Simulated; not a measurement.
**YbS: one input, then a changed one**

The structure comes from a relaxation in the same program, started in the rocksalt type. Whether it is a known phase or the ground state wasn't checked. The listed cell was then made from it by scaling, straining or moving an atom.

First run: DFT, PBE, all-electron LAPW, scalar-relativistic.

Command: `dft run input.yaml --threads 1 --pin off --max-ram 2048MiB --backend cpu --events-out ev --progress --plain --runs-dir out` The run took 38 s on 1 thread of Arm Neoverse V1, with other jobs on the host, peak memory 0.48 GiB.

```yaml
crystal:
  lattice:
    - [0.0, 2.8134124222, 2.8134124222]
    - [2.8134124222, 0.0, 2.8134124222]
    - [2.8134124222, 2.8134124222, 0.0]
  atoms:
    - { symbol: Yb, position: [0.0, 0.0, 0.0] }
    - { symbol: S, position: [0.5, 0.5, 0.5] }
kpoints:
  mp_grid: { grid: [13, 13, 13] }
scf:
  occupations: { method: fermi_dirac, width: 0.08 }
hamiltonian:
  xc: pbe
  pseudopotentials: { kind: all_electron, lapw: { basis_error: 0.001 } }
output:
  forces: true
  stress: true
  eigenvalues: true
```

Result: converged; pressure -1.39 GPa; no gap on the k mesh; 12 SCF iterations.

Where the f shell is localised, expect the real compound to differ from this run without U.

Spin–orbit coupling is left out, though it moves levels of the heavy atoms by tenths of an eV or more.

The input is then changed:

```diff
@@ -11,7 +11,9 @@
 scf:
   occupations: { method: fermi_dirac, width: 0.08 }
+  convergence: { dr2_threshold: 1.0e-08 }
 hamiltonian:
   xc: pbe
   pseudopotentials: { kind: all_electron, lapw: { basis_error: 0.001 } }
+  hubbard: { sites: [{ species: Yb, l: f, u_eff: 2.0 }], double_counting: fll }
 output:
   forces: true
```

Task: Predict the outcome of the changed run.

Result: It converged; pressure 0.33 GPa; no gap on the k mesh; 11 SCF iterations.
